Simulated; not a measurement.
NaS: settings compared

Launch command:

```bash
dft run input.yaml --threads 1 --pin off --max-ram 2560MiB --backend cpu --events-out ev --progress --plain --runs-dir out
```

Input:

```yaml
crystal:
  lattice:
    - [0.0, 2.765862, 2.765862]
    - [2.765862, 0.0, 2.765862]
    - [2.765862, 2.765862, 0.0]
  atoms:
    - { symbol: Na, position: [0.0, 0.0, 0.0] }
    - { symbol: S, position: [0.25, 0.25, 0.25] }
  symmetry: { tolerance: 0.0003 }
kpoints:
  mp_grid: { grid: [6, 6, 6], shift: [0, 0, 0] }
magnetization:
  spin_polarized: false
scf:
  occupations: { method: fermi_dirac }
hamiltonian:
  pseudopotentials: { kind: paw }
  xc: pbe
basis:
  ecutwfc: 420
output:
  forces: true
  stress: true
  eigenvalues: true
  write_density: true
  write_potential: true
  elf: true
  volumetric_format: npy
```

Origin of the cell: a known structure type with other elements, at an estimated volume, so it need not be a known compound.

The smearing width isn't typed, so it takes its default of 0.1 eV.

Output of this run (shortened):

```
Pseudopotentials: kind: paw
Pseudopotential: Na, paw, valence charge 9, recommended cutoff 420 eV (normal), Na.paw
Pseudopotential: S, paw, valence charge 6, recommended cutoff 420 eV (normal), S.paw
Functional definition: PBE
  exchange = pbe_x(kappa = kappa, mu = beta*pi^2/3)
  correlation = pbe_c(beta = beta)
Crystal: 2 atoms, lattice volume = 42.318 Å³
Basis set: ecut = 420 eV, 869 PW (Γ), exchange–correlation on 54×54×54 points (8 copies of the dense FFT grid, shifted against one another)
Bands: 12, of which v1, the nominal top of the filled ones, is band 8 counted from 1 (7 counted from 0)
Symmetry: 24 space group operations
Space group: F-43m (ITA 216), of the structure as read, at distance tolerance 1.0e-3 Å
k-points: 16 of 216 (time reversal used)
[… 4 lines left out …]
Initial density: superposition of atomic densities (neutral atoms: chi_scale 0, normalization atom), corrected by the library's trained network
Functional: x = pbe(κ = 0.804, μ = 0.219515), c = pbe(β = 0.066725)
SCF iter   1: F=—  HF=-2387.977442 eV  Δρ=1.33e-3  dr2=4.77e-4
SCF iter   2: F=—  HF=-2387.977686 eV  Δρ=5.57e-4  dr2=1.89e-4
SCF iter   3: F=—  HF=-2387.977666 eV  Δρ=3.48e-4  dr2=5.82e-5
SCF iter   4: F=—  HF=-2387.977616 eV  Δρ=2.35e-4  dr2=1.56e-5
SCF iter   5: F=—  HF=-2387.977614 eV  Δρ=5.45e-5  dr2=1.15e-6
SCF iter   6: F=-2387.977615 eV  HF=-2387.977615 eV  Δρ=9.12e-6  dr2=3.28e-8
SCF 1 converged in 6 iterations: F = -2387.977615 eV  dr2 = 3.28e-8
SCF converged after 6 iterations
Free energy (F): -2387.977615 eV
Harris-Foulkes:  -2387.977615 eV  (|F-HF|=2.64e-8)
Internal energy: -2387.856531 eV  (E = F + TS)
E sigma→0 (E₀):  -2387.917073 eV
Entropy (-TS):   -0.121084 eV (-60.542 meV/atom)
Fermi energy:    2.505582 eV
--- Per-component energies (eV) ---
  E_band       = -214.043226
  E_kinetic    = 230.871500
  E_local      = -1498.154667  (includes V_loc(G=0)·N_el)
  E_nonlocal   = 145.197970
  E_hartree    = 545.165204
  E_xc         = -136.714171
  E_vxc        = -138.264311  (∫ρ·V_xc dr)
  E_paw        = -863.306449  (= ΣΔE_a)
  E_vpaw       = -44.023062  (= ΣTr[D̂ρ^β])
  E_aug_tail   = -0.000048  (compensation charges beyond the density's cutoff)
  E_ewald      = -810.915870
  E_smearing   = -0.121084  (= −TS)
  Σ components = -2387.977615   (vs F -2387.977615, Δ=0.00e0)
--- Forces (eV/Å), atoms counted from 1 ---
  atom   1  Na     0.000000    -0.000000     0.000000
  atom   2  S      0.000000    -0.000000     0.000000
  max |Σ_I F_I| component: 1.84e-16 eV/Å
--- Stress (GPa, compression-positive) ---
       16.483489       0.000000       0.000000
       -0.000000      16.483489      -0.000000
        0.000000      -0.000000      16.483489
  P = ⅓ Tr σ = 16.4835 GPa (164.835 kbar)
```

The same input was run again with these changes:

1. `scf.initial_density.chi_scale` default → 0.0; `crystal.symmetry` { tolerance: 0.0003 } → { detect: false }
2. `scf.occupations.width` default → 0.001
3. `kpoints.mp_grid.grid` [6, 6, 6] → [8, 8, 8]
4. `scf.occupations.method` fermi_dirac → cold; `scf.occupations.width` default → 0.3; `scf.mixing.preconditioner` default → ldos

```tsv
run	end	SCF iterations	P (GPa)	max force component (eV/Å)	moment (μB)	ΔE(σ→0) (meV/atom)
base	converged	6	16.48	0.000	–	0
1	converged	8	16.48	0.000	–	0.00
2	converged	10	16.23	0.000	–	4.46
3	converged	6	16.53	0.000	–	2.91
4	converged	6	16.25	0.000	–	4.42
```

Energies are compared only where functional, datasets, charge and starting cell are the same.

Not properties of the system: run 4 (too coarse or loose: `scf.occupations.width` = 0.3).

Caveats of the base run: no moments, though an odd count or open d shells may carry them; the k mesh is coarse if the cell is a metal.

Run 4: wide smearing.

The base run ran for 1.6 s on 1 thread of Intel(R) Xeon(R) CPU @ 2.60GHz (Ice Lake) (shared host), peak memory 0.34 GiB, from the program's own first density.
